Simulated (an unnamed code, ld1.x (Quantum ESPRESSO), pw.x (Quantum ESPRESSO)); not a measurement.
## Equation-of-state test of one TM potential (beryllium)

beryllium, norm-conserving Troullier–Martins (Kleinman–Bylander form), made with ld1.x (Quantum ESPRESSO) 7.5 (LDA (PW92), scalar-relativistic). Core [He], reference 2s2 2p0. Waves: 2p (bound, empty): rc 3.50 bohr; 3d channel at 0.05 Ry: rc 2.80 bohr; 2s (bound): rc 1.95 bohr. Local part: the s channel. Core correction: a·sin(br)/r model core inside 1.65 bohr.

Atomic tests: cutoffs needed: 10 Ry and 25 Ry (the cutoffs (Ry, on a coarse ladder) from which the occupation-weighted sum of valence levels, in a spherical-Bessel basis at the reference potential, stays within 10 and 1 mRy of its value at 400 Ry); ghost test: no extra level below or beside the all-electron valence levels (p, d, s, f tested) (spherical-Bessel basis up to 400 Ry, 20 bohr box); largest excitation error: -79 meV (all-electron minus pseudo) for 2s0 2p1, out of 5 test configurations.

Crystal test: sc Be in pw.x 7.5, no spin, 15³ k-points, Fermi–Dirac smearing 0.01 Ry, cutoffs 50/200 Ry. The reference is all-electron LAPW (unnamed code) with the same functional, mesh and smearing; V0 and B0 come from Birch–Murnaghan fits to the pressures at five volumes. Errors are pseudo minus all-electron; Δ is the rms difference of the E(V) curves that follow from these fits, minima aligned, over ±6 % about the mean V0. Mesh and smearing are coarse, so the numbers serve the comparison and aren't converged zero-temperature values; the lattice is a test structure that the element need not adopt.

All-electron: a0 = 2.140 Å (V0 = 9.80 Å³/atom), B0 = 79.8 GPa.

Q: How far does the potential miss the all-electron equation of state?

A: mean pressure error (GPa): -10.00. The pressure does not cross zero within the volumes sampled, so no fit is given. The largest radius (3.50 bohr) exceeds half the bond length (2.02 bohr), so the spheres overlap, which is one possible source of error among others. This is a poor potential for the solid.

| V (Å³/atom) | P all-electron (GPa) | P pseudo (GPa) |
| --- | --- | --- |
| 9.228 | 5.32 | -6.73 |
| 9.471 | 2.90 | -8.01 |
| 9.714 | 0.73 | -9.17 |
| 9.957 | -1.22 | -10.20 |
| 10.200 | -2.97 | -11.13 |

Q: At the middle volume, how do free energy and pressure move when the wave cutoff is lowered (ecutrho kept at four times it)?

A:

```csv
cutoff (Ry),shift of F (meV/atom),shift of P (GPa)
22,+9.5,-0.12
30,+2.4,-0.17
40,+0.1,-0.00
```

The run at the middle volume (120 k-points, 6 iterations) took about 3.5 s on one core of a shared host (Neoverse-N1, 64 threads, 498 GiB, load 17).
